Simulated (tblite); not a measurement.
**InP at GFN2-xTB (tblite): moving one setting at a time**

Aim: start from a run with usual settings and see what each changed setting does to the results.

Method: GFN2-xTB (tblite), atoms fixed, no spin polarisation, in tblite 0.8.0.

## 1. The starting structure

The structure is trigonal, space group P3m1 (No. 156). The conventional cell has a = 4.198 Å, b = 4.198 Å, c = 24.600 Å, α = 90.00°, β = 90.00°, γ = 120.00°. In (site symmetry 3m) is surrounded by 3 P at 2.46 Å. Around P (site symmetry 3m) lie 3 In at 2.46 Å.

As a file:

```cif
data_structure
_symmetry_space_group_name_H-M 'P 1'
_symmetry_Int_Tables_number 1
_cell_length_a 4.1978
_cell_length_b 4.1978
_cell_length_c 24.6000
_cell_angle_alpha 90.000
_cell_angle_beta 90.000
_cell_angle_gamma 120.000
_cell_volume 375.42
loop_
_atom_site_label
_atom_site_type_symbol
_atom_site_fract_x
_atom_site_fract_y
_atom_site_fract_z
_atom_site_occupancy
In1 In 0.33333 0.66667 0.32501 1
P1 P 0.66667 0.33333 0.34166 1
```

The cell holds a single layer (honeycomb monolayer) with vacuum along c; the form is built, and need not be the compound's stable one.

## 2. The reference run

run.py reads:

```python
import json
from ase import Atoms
from ase.build import make_supercell
from ase.units import Bohr, GPa, Hartree
from tblite.interface import Calculator

atoms = Atoms(['In', 'P'],
              cell=[[4.19782051, 0.0, 0.0], [-2.09891025, 3.6354192, 0.0], [0.0, 0.0, 24.6]],
              scaled_positions=[[0.333333333, 0.666666667, 0.325009481], [0.666666667, 0.333333333, 0.341657186]],
              pbc=True)
cluster = make_supercell(atoms, [[3, 0, 0], [0, 3, 0], [0, 0, 1]])
calc = Calculator('GFN2-xTB', cluster.numbers, cluster.positions / Bohr, lattice=cluster.cell[:] / Bohr, periodic=cluster.pbc)
calc.set('temperature', 0.02 / Hartree)
calc.set('max-iter', 150)
res = calc.singlepoint()
levels = res.get('orbital-energies') * Hartree
nv = round(res.get('orbital-occupations').sum() / 2)
cells = len(cluster) // len(atoms)
out = {'energy_per_cell': res.get('energy') * Hartree / cells, 'homo': levels[nv - 1], 'lumo': levels[nv],
       'stress': (-res.get('virial') * Hartree / cluster.get_volume() / GPa).tolist(), 'charges': res.get('charges')[:len(atoms)].tolist(), 'electrons': 2 * nv / cells}
json.dump(out, open('results.json', 'w'))
for key, value in out.items():
    print(key, value)
```

Started as:

```console
python run.py
```

Log:

```text
------------------------------------------------------------
  cycle        total energy    energy error   density error
------------------------------------------------------------
      1     -33.32832188123  -3.3471740E+01   3.1469421E-01
      2     -33.80175808546  -4.7343620E-01   2.4422870E-01
      3     -33.81274898084  -1.0990895E-02   1.7223505E-01
      4     -33.81247724366   2.7173718E-04   5.0310223E-02
      5     -33.81384273351  -1.3654899E-03   1.3520658E-02
      6     -33.81384266496   6.8544438E-08   6.9808618E-03
      7     -33.81384695026  -4.2853009E-06   8.2201906E-04
      8     -33.81384803953  -1.0892614E-06   3.0301586E-04
      9     -33.81384809490  -5.5371757E-08   1.8845823E-04
     10     -33.81384811365  -1.8748331E-08   7.2174596E-05
     11     -33.81384811793  -4.2790589E-09   2.9901130E-05
     12     -33.81384811811  -1.8696511E-10   1.8587631E-05
------------------------------------------------------------

 total:                                   0.247 sec
energy_per_cell -102.23574156791899
homo -10.14626451608999
lumo -9.919101347043428
stress [[1.5543437649859002, -3.7145588561030863e-06, -2.8451997603791513e-08], [-3.7145588560716e-06, 1.5543394943182358, 2.0078958684243955e-08], [-2.8451997598271826e-08, 2.0078958679152612e-08, 0.1663567183003811]]
charges [0.275162010504089, -0.27516028180675595]
electrons 8.0
```

It took 0.97 s on 1 thread of Arm Neoverse V1, shared host; peak memory 0.11 GiB.

Gap 0.23 eV. The 18 atoms of the cluster fold only a few k-points onto the zone centre, so gap and energy may not be converged in the cluster's size.

## 3. Change: method = IPEA1-xTB

Edit run.py of step 2 so:

```diff
@@ -11,3 +11,3 @@
 cluster = make_supercell(atoms, [[3, 0, 0], [0, 3, 0], [0, 0, 1]])
-calc = Calculator('GFN2-xTB', cluster.numbers, cluster.positions / Bohr, lattice=cluster.cell[:] / Bohr, periodic=cluster.pbc)
+calc = Calculator('IPEA1-xTB', cluster.numbers, cluster.positions / Bohr, lattice=cluster.cell[:] / Bohr, periodic=cluster.pbc)
 calc.set('temperature', 0.02 / Hartree)
```

Started as:

```console
python run.py
```

Log:

```text
------------------------------------------------------------
  cycle        total energy    energy error   density error
------------------------------------------------------------
      1     -36.62201493435  -3.7027029E+01   4.4312812E-01
      2     -36.62440603536  -2.3911010E-03   2.6106955E-01
      3     -36.59304997205   3.1356063E-02   6.7837328E-02
      4     -36.62839920359  -3.5349232E-02   1.0051316E-02
      5     -36.62850194674  -1.0274316E-04   1.5695949E-03
      6     -36.62851867352  -1.6726779E-05   1.3104209E-04
      7     -36.62851870864  -3.5118745E-08   1.2360511E-05
------------------------------------------------------------

 total:                                   0.188 sec
energy_per_cell -110.74586245351382
homo -10.474307717362413
lumo -8.879438864567776
stress [[2.1064220858516305, 2.669025344528682e-08, -9.956147533677357e-09], [2.669025342724722e-08, 2.1064221534880874, 1.1852523460021106e-08], [-9.956147511422306e-09, 1.185252340639974e-08, 0.15289055442535654]]
charges [0.09395599554363021, -0.09395599555183916]
electrons 8.0
```

It took 0.91 s on 1 thread of Arm Neoverse V1, shared host; peak memory 0.11 GiB.

Totals of another method or basis aren't compared here.

## 4. Change: mixer-damping = 0.1

Edit run.py of step 3 so:

```diff
@@ -11,5 +11,6 @@
 cluster = make_supercell(atoms, [[3, 0, 0], [0, 3, 0], [0, 0, 1]])
-calc = Calculator('IPEA1-xTB', cluster.numbers, cluster.positions / Bohr, lattice=cluster.cell[:] / Bohr, periodic=cluster.pbc)
+calc = Calculator('GFN2-xTB', cluster.numbers, cluster.positions / Bohr, lattice=cluster.cell[:] / Bohr, periodic=cluster.pbc)
 calc.set('temperature', 0.02 / Hartree)
 calc.set('max-iter', 150)
+calc.set('mixer-damping', 0.1)
 res = calc.singlepoint()
```

Started as:

```console
python run.py
```

Log:

```text
------------------------------------------------------------
  cycle        total energy    energy error   density error
------------------------------------------------------------
      1     -33.32832188123  -3.3471740E+01   3.1469421E-01
      2     -33.54968468180  -2.2136280E-01   2.5009170E-01
      3     -33.80349590207  -2.5381122E-01   1.8500042E-01
      4     -33.79793116200   5.5647401E-03   1.7165495E-01
      5     -33.80912704184  -1.1195880E-02   9.9807597E-02
      6     -33.81213521155  -3.0081697E-03   6.1257810E-02
      7     -33.81380728556  -1.6720740E-03   2.4779448E-02
      8     -33.81383115091  -2.3865350E-05   1.7259724E-02
      9     -33.81384622274  -1.5071837E-05   1.0823355E-02
     10     -33.81384676446  -5.4171602E-07   4.2569884E-03
     11     -33.81384787814  -1.1136777E-06   2.5099268E-03
     12     -33.81384802402  -1.4587898E-07   1.2889113E-03
     13     -33.81384811385  -8.9829690E-08   3.4444223E-04
     14     -33.81384811530  -1.4579982E-09   2.6491426E-04
     15     -33.81384811633  -1.0291643E-09   2.1444336E-04
     16     -33.81384811817  -1.8412081E-09   4.8410525E-06
------------------------------------------------------------

 total:                                   0.266 sec
energy_per_cell -102.2357415681066
homo -10.146285305819315
lumo -9.919118328130985
stress [[1.5543442863061108, -3.7147460790384656e-06, -2.8478607026168335e-08], [-3.7147460790120086e-06, 1.5543400154220215, 2.0094617933607787e-08], [-2.847860701492216e-08, 2.0094617923986293e-08, 0.16635634842004532]]
charges [0.2751675493887707, -0.2751668771754406]
electrons 8.0
```

Run time: 0.96 s. Hardware: 1 thread of Arm Neoverse V1, shared host; peak memory 0.11 GiB.

Against the reference run the gap moves by 0.00 eV and the energy by 0.0 meV/atom.

## 5. Change: mixer-damping = 0.7

Edit run.py of step 4 so:

```diff
@@ -14,3 +14,3 @@
 calc.set('max-iter', 150)
-calc.set('mixer-damping', 0.1)
+calc.set('mixer-damping', 0.7)
 res = calc.singlepoint()
```

Started as:

```console
python run.py
```

Log:

```text
------------------------------------------------------------
  cycle        total energy    energy error   density error
------------------------------------------------------------
      1     -33.32832188123  -3.3471740E+01   3.1469421E-01
      2     -33.40685236730  -7.8530486E-02   6.0041653E-01
      3     -33.74461464104  -3.3776227E-01   2.6256731E-01
      4     -33.78850795171  -4.3893311E-02   7.8414271E-02
      5     -33.81186615691  -2.3358205E-02   2.3830400E-02
      6     -33.81380469950  -1.9385426E-03   1.3060633E-02
      7     -33.81383338710  -2.8687598E-05   8.1810280E-03
      8     -33.81382710002   6.2870794E-06   5.5407061E-03
      9     -33.81384643306  -1.9333041E-05   2.3739876E-03
     10     -33.81384767600  -1.2429451E-06   1.1584744E-03
     11     -33.81384805367  -3.7766930E-07   6.6667817E-04
     12     -33.81384811151  -5.7842684E-08   1.4045708E-04
     13     -33.81384811709  -5.5762897E-09   2.3781144E-05
     14     -33.81384811788  -7.9195672E-10   1.1388528E-05
------------------------------------------------------------

 total:                                   0.262 sec
energy_per_cell -102.2357415672256
homo -10.1462859991205
lumo -9.919117950287198
stress [[1.5543148899245485, -3.719197363099693e-06, -2.226765584107707e-08], [-3.719197363092824e-06, 1.5543106139009566, 1.6508511713135893e-08], [-2.2267655833277477e-08, 1.6508511708565052e-08, 0.16635389769320194]]
charges [0.2751831772369968, -0.2751771651246615]
electrons 8.0
```

Wall time 0.97 s (1 thread of Arm Neoverse V1, shared host); peak memory 0.11 GiB.

Against the reference run the gap moves by 0.00 eV and the energy by 0.0 meV/atom.

## 6. Change: accuracy = 1000.0

Edit run.py of step 5 so:

```diff
@@ -14,3 +14,3 @@
 calc.set('max-iter', 150)
-calc.set('mixer-damping', 0.7)
+calc.set('accuracy', 1000.0)
 res = calc.singlepoint()
```

Started as:

```console
python run.py
```

Log:

```text
------------------------------------------------------------
  cycle        total energy    energy error   density error
------------------------------------------------------------
      1     -33.32807376459  -3.3471492E+01   3.1474466E-01
      2     -33.80171147808  -4.7363771E-01   2.4433855E-01
      3     -33.81271364526  -1.1002167E-02   1.7235069E-01
      4     -33.81244028204   2.7336322E-04   5.0327355E-02
      5     -33.81380845469  -1.3681726E-03   1.3529192E-02
      6     -33.81380837375   8.0935408E-08   6.9830157E-03
------------------------------------------------------------

 total:                                   0.170 sec
energy_per_cell -102.23562140135692
homo -10.139796343594666
lumo -9.90853709754228
stress [[1.5528343763950296, -3.7175351565103857e-06, -2.7157330681964595e-08], [-3.7175351564839654e-06, 1.5528301023516677, 1.9337877976093152e-08], [-2.715733068080438e-08, 1.9337877972661143e-08, 0.16673117252273992]]
charges [0.27397854716677794, -0.2739923993238118]
electrons 8.0
```

Wall time 0.92 s (1 thread of Arm Neoverse V1, shared host); peak memory 0.11 GiB.

Against the reference run the gap moves by 0.00 eV and the energy by +0.1 meV/atom.

## 7. Change: cluster = 1x1x1

Edit run.py of step 6 so:

```diff
@@ -10,3 +10,3 @@
               pbc=True)
-cluster = make_supercell(atoms, [[3, 0, 0], [0, 3, 0], [0, 0, 1]])
+cluster = make_supercell(atoms, [[1, 0, 0], [0, 1, 0], [0, 0, 1]])
 calc = Calculator('GFN2-xTB', cluster.numbers, cluster.positions / Bohr, lattice=cluster.cell[:] / Bohr, periodic=cluster.pbc)
@@ -14,3 +14,2 @@
 calc.set('max-iter', 150)
-calc.set('accuracy', 1000.0)
 res = calc.singlepoint()
```

Started as:

```console
python run.py
```

Log:

```text
------------------------------------------------------------
  cycle        total energy    energy error   density error
------------------------------------------------------------
      1     -3.316264499952  -3.3321999E+00   5.8753875E-01
      2     -3.481189208319  -1.6492471E-01   2.2252960E+00
      3     -3.481861588967  -6.7238065E-04   2.2144744E+00
      4     -3.450310646494   3.1550942E-02   1.0988341E+00
      5     -3.494247937588  -4.3937291E-02   9.9089832E-01
      6     -3.519457355794  -2.5209418E-02   5.9814168E-01
      7     -3.523794787329  -4.3374315E-03   4.9026644E-01
      8     -3.502301648860   2.1493138E-02   9.4731260E-01
      9     -3.532556116071  -3.0254467E-02   1.2726394E-01
     10     -3.527671664228   4.8844518E-03   3.6906560E-01
     11     -3.532562771513  -4.8911073E-03   1.1090878E-01
     12     -3.532534008033   2.8763480E-05   1.1529230E-01
     13     -3.533044663907  -5.1065587E-04   1.8020119E-02
     14     -3.533056978491  -1.2314585E-05   2.3400776E-03
     15     -3.533049952338   7.0261535E-06   1.3077706E-02
     16     -3.533056237977  -6.2856393E-06   4.2698979E-03
     17     -3.533056952090  -7.1411336E-07   1.0497708E-03
     18     -3.533056985152  -3.3061890E-08   5.6711663E-04
     19     -3.533056998521  -1.3368270E-08   5.9060190E-05
     20     -3.533056998361   1.5926993E-10   8.5374715E-05
     21     -3.533056998644  -2.8280001E-10   2.0413646E-05
     22     -3.533056998645  -7.9847240E-13   1.9936907E-05
------------------------------------------------------------

 total:                                   0.041 sec
energy_per_cell -96.13937783622023
homo -12.047204377621027
lumo -12.014989084944375
stress [[10.749410320019194, -1.171515488489176e-05, -1.2924934421538975e-06], [-1.1715154884864591e-05, 10.74939655015345, 7.654524377124753e-07], [-1.292493442166148e-06, 7.654524377252966e-07, 0.3160206158852842]]
charges [0.5071683787678137, -0.5071683787678228]
electrons 8.0
```

Wall time 0.73 s (1 thread of Arm Neoverse V1, shared host); peak memory 0.11 GiB.

Against the reference run the gap moves by -0.19 eV and the energy by +3048.2 meV/atom. One cell at the zone centre alone can't describe the crystal.

## 8. Change: cluster = 4x4x1

Edit run.py of step 7 so:

```diff
@@ -10,3 +10,3 @@
               pbc=True)
-cluster = make_supercell(atoms, [[1, 0, 0], [0, 1, 0], [0, 0, 1]])
+cluster = make_supercell(atoms, [[4, 0, 0], [0, 4, 0], [0, 0, 1]])
 calc = Calculator('GFN2-xTB', cluster.numbers, cluster.positions / Bohr, lattice=cluster.cell[:] / Bohr, periodic=cluster.pbc)
```

Started as:

```console
python run.py
```

Log:

```text
------------------------------------------------------------
  cycle        total energy    energy error   density error
------------------------------------------------------------
      1     -59.38702155156  -5.9641988E+01   3.2768733E-01
      2     -60.17730284035  -7.9028129E-01   2.3021631E-01
      3     -60.19393161291  -1.6628773E-02   1.5750473E-01
      4     -60.19317795225   7.5366066E-04   3.8253673E-02
      5     -60.19500992662  -1.8319744E-03   8.3029689E-03
      6     -60.19501206273  -2.1361025E-06   4.4259750E-03
      7     -60.19501518619  -3.1234611E-06   3.6803441E-04
      8     -60.19501524841  -6.2220366E-08   4.1804423E-04
      9     -60.19501548814  -2.3973470E-07   3.1864147E-04
     10     -60.19501552919  -4.1047940E-08   3.3796109E-05
     11     -60.19501553019  -1.0008634E-09   2.3999060E-05
     12     -60.19501553061  -4.1983128E-10   1.9665272E-05
------------------------------------------------------------

 total:                                   0.609 sec
energy_per_cell -102.37436277163955
homo -10.19003871281237
lumo -9.862345883823908
stress [[1.3626505614347524, -1.909117878868373e-06, -8.848143109368861e-09], [-1.909117878821267e-06, 1.362648378093747, 8.73467740251812e-09], [-8.848143097354377e-09, 8.734677419826879e-09, 0.14076449479379835]]
charges [0.25874375454392656, -0.2587438890593771]
electrons 8.0
```

Run time: 1.3 s. Hardware: 1 thread of Arm Neoverse V1, shared host; peak memory 0.12 GiB.

Against the reference run the gap moves by +0.10 eV and the energy by -69.3 meV/atom. Another cluster folds other k-points onto the zone centre, and changes which images the real-space sums reach.

## 9. What moved

| change | ends | gap (eV) | energy (meV/atom) | pressure (GPa) | time |
| --- | --- | --- | --- | --- | --- |
| none | converged | 0.23 | 0 | – | 0.97 s |
| method = IPEA1-xTB | converged | +1.37 | – | – | 0.91 s |
| mixer-damping = 0.1 | converged | 0.00 | 0.0 | – | 0.96 s |
| mixer-damping = 0.7 | converged | 0.00 | 0.0 | – | 0.97 s |
| accuracy = 1000.0 | converged | 0.00 | +0.1 | – | 0.92 s |
| cluster = 1x1x1 | converged | -0.19 | +3048.2 | – | 0.73 s |
| cluster = 4x4x1 | converged | +0.10 | -69.3 | – | 1.3 s |

The first row holds values, the others changes from it. Keys are the program's: temperature in eV (tblite) or K (CP2K), cutoffs in Ry, CUTOFP in Å. Among the numerical settings, cluster = 1x1x1 moves the energy most (+3048.2 meV/atom). The changed runs test settings; they are no properties of the crystal.
